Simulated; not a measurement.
This CsAu structure is the end of a relaxation. It comes from a database structure that was distorted and then relaxed.

Method: DFT PBE, scalar-relativistic, plane waves, PAW. Cutoff 420 eV, Γ-centred mesh, Gaussian smearing, no spin polarisation.

```
Cs Au
1.0
     4.37432    0.00000    0.00000
     0.00000    4.37432    0.00000
     0.00000    0.00000    4.37432
Cs Au
1 1
Direct
  0.50000 0.50000 0.50000
  0.00000 0.00000 0.00000
```

Energies over the elements count from the elements' standard structures at the same level, with no fitted energy shifts.

Q: What space group does it have?

A: Pm-3m (No. 221), the caesium chloride type. Conventional cell: a = 4.374 Å. Cs is surrounded by 8 Au at 3.79 Å and 6 Cs at 4.37 Å; Au is surrounded by 8 Cs at 3.79 Å and 6 Au at 4.37 Å.

Q: What is its formation energy per atom?

A: −0.321 eV/atom. Whether it is stable depends on the other phases of the system, which aren't compared here.

Q: Is it a metal?

A: No, the gap on the 6×6×6 mesh is 1.08 eV.

The last run used a 6×6×6 mesh for its 2-atom cell and Gaussian smearing of 0.02 eV. Spin–orbit coupling, which can matter for Au, is left out. Kohn–Sham gaps at this level usually fall short of measured ones. A later test with randomly moved atoms came back to the same energy, though modes that don't fit the test's cell weren't probed.

Wall times, where recorded: PBE single point (4 atoms), 8.1 s; PBE cell relaxation (2 runs, 2 to 4 atoms), 4.6 to 37 s each. They ran on one thread of Intel Xeon at 2.7 GHz. Launch command: `dft run input.yaml --threads 1 --pin off --max-ram 2560MiB --backend cpu --events-out ev --progress --plain --runs-dir out`. This isn't a like-for-like benchmark. The hosts were shared with other jobs. The program was a development build.
